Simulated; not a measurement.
# YAs (rocksalt): other levels of theory at one geometry

An exercise on one series of results from a longer session: the logs are not shown, and one member is left open.

Program: an electronic-structure code. Level of theory: DFT at several levels, plane waves, PAW. These are calculated values, not measurements.

### The structure to begin with

Symmetry: Fm-3m, No. 225, cubic system. The conventional cell has a = 5.826 Å, b = 5.826 Å, c = 5.826 Å, α = 90.00°, β = 90.00°, γ = 90.00°. Around Y (site symmetry m-3m) lie 6 As at 2.91 Å. As (site symmetry m-3m) is surrounded by 6 Y at 2.91 Å.

Coordinates:

```
Y As
1.0
     0.00000    2.91302    2.91302
     2.91302    0.00000    2.91302
     2.91302    2.91302    0.00000
Y As
1 1
Direct
  0.50000 0.50000 0.50000
  0.00000 0.00000 0.00000
```

An earlier run at PBE left this cell at 24.719 Å³/atom and 0.00 GPa (10×10×10 mesh), metallic.

Levels to run: PBE+SOC; r²SCAN; PBEsol; LDA. Hardware: 2 threads of Arm Neoverse V2, shared host.

The first run:

input.yaml

```yaml
crystal:
  lattice:
    - [0.0, 2.9130220291, 2.9130220291]
    - [2.9130220291, 0.0, 2.9130220291]
    - [2.9130220291, 2.9130220291, 0.0]
  atoms:
    - { symbol: "Y", position: [0.5, 0.5, 0.5] }
    - { symbol: As, position: [0.0, 0.0, 0.0] }
basis:
  ecutwfc: 420
  ecutrho_ratio: 4
kpoints:
  mp_grid: { grid: [10, 10, 10] }
hamiltonian:
  xc: pbe
scf:
  occupations: { method: gaussian, width: 0.05 }
output:
  forces: true
  stress: true
  eigenvalues: true
  populations: true
  dos: { projected: true, de: 0.02 }
  write_density: true
  write_potential: true
  elf: true
  volumetric_format: npy
magnetization:
  noncollinear: true
  spin_orbit: true
```

Command:

```console
dft run input.yaml --threads 2 --pin off --max-ram 2662MiB --backend cpu --events-out ev --progress --plain --runs-dir out
```

Steps of the session up to this table: PBE+SOC; r²SCAN; PBEsol; LDA.

One of the session's tables, all rows but one given; the rest of the session is left out.

| level | pressure (GPa) |
| --- | --- |
| PBE | 0.0 |
| LDA | ? |
| PBEsol | -3.0 |
| PBE+SOC | 0.0 |
| r²SCAN | -0.1 |

**Question.** Estimate the row for LDA.

As computed: pressure (GPa): -5.1. In the column «pressure (GPa)» it is the lowest.

The pressure runs from -5.1 GPa (LDA) to 0.0 GPa (PBE); a negative pressure means that level wants a smaller cell, a positive one a larger cell. Total energies of different levels have different zeros and can't be compared.

Wall-clock times with 2 atoms in the input: LDA single point, 1.3 s; PBEsol single point, 1.3 s; r2SCAN single point, 3.5 s; PBE single point, 7.9 s; PBE single point with spin-orbit coupling, 9.4 s. They ran on 2 threads of Arm Neoverse V2. The times give a sense of scale, and aren't a controlled comparison. The machines were shared, and the program was a development build.
